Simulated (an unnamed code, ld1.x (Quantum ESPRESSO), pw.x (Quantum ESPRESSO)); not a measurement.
**osmium: does the TM potential hold in the solid?**

Os, norm-conserving Troullier–Martins (Kleinman–Bylander form), made with ld1.x (Quantum ESPRESSO) 7.5 (PBE, scalar-relativistic). Core [Xe] 4f14, reference 5d6 6s2 6p0. Waves: 6s (bound): rc 2.50 bohr; 5d (bound): rc 1.60 bohr; 6p (bound, empty): rc 4.82 bohr. Local part: the p channel. Core correction: none.

Atomic tests: cutoffs needed: 35 Ry and 55 Ry (the cutoffs (Ry, on a coarse ladder) from which the occupation-weighted sum of valence levels, in a spherical-Bessel basis at the reference potential, stays within 10 and 1 mRy of its value at 400 Ry); ghost test: no extra level below or beside the all-electron valence levels (s, d, p, f tested) (spherical-Bessel basis up to 400 Ry, 20 bohr box); configuration tests: 1 of 7 tests not solved or not reliable.

Crystal test: diamond Os in pw.x 7.5, no spin, 8³ k-points, Fermi–Dirac smearing 0.01 Ry, cutoffs 70/280 Ry. The reference is all-electron LAPW (unnamed code) with the same functional, mesh and smearing; V0 and B0 come from Birch–Murnaghan fits to the pressures at five volumes. Errors are pseudo minus all-electron; Δ is the rms difference of the E(V) curves that follow from these fits, minima aligned, over ±6 % about the mean V0. Mesh and smearing are coarse, so the numbers serve the comparison and aren't converged zero-temperature values; the lattice is a test structure that the element need not adopt.

All-electron: a0 = 5.558 Å (V0 = 21.46 Å³/atom), B0 = 203.7 GPa.

Problem. How far does the potential miss the all-electron equation of state?

Solution. mean pressure error (GPa): +28.86. The pressure does not cross zero within the volumes sampled, so no fit is given. The largest radius (4.82 bohr) exceeds half the bond length (2.27 bohr), so the spheres overlap, which is one possible source of error among others. This is a poor potential for the solid. Atomic configuration tests: 1 of 7 tests not solved or not reliable.

```
V (Å³/atom)  P all-electron (GPa)  P pseudo (GPa)
     20.307                 12.77           50.36
     20.842                  6.37           39.13
     21.376                  0.80           29.22
     21.910                 -4.04           20.48
     22.445                 -8.25           12.78
```

Problem. At the middle volume, how do free energy and pressure move when the wave cutoff is lowered (ecutrho kept at four times it)?

Solution.

```json
{"cutoff (Ry)": "32", "shift of F (meV/atom)": "+208.6", "shift of P (GPa)": "-10.98"}
{"cutoff (Ry)": "42", "shift of F (meV/atom)": "+24.1", "shift of P (GPa)": "+0.11"}
{"cutoff (Ry)": "56", "shift of F (meV/atom)": "+11.7", "shift of P (GPa)": "-0.26"}
```

The run at the middle volume (29 k-points, 7 iterations) took about 14 s on one core of a shared host (Neoverse-V1, 32 threads, 247 GiB, load 28).
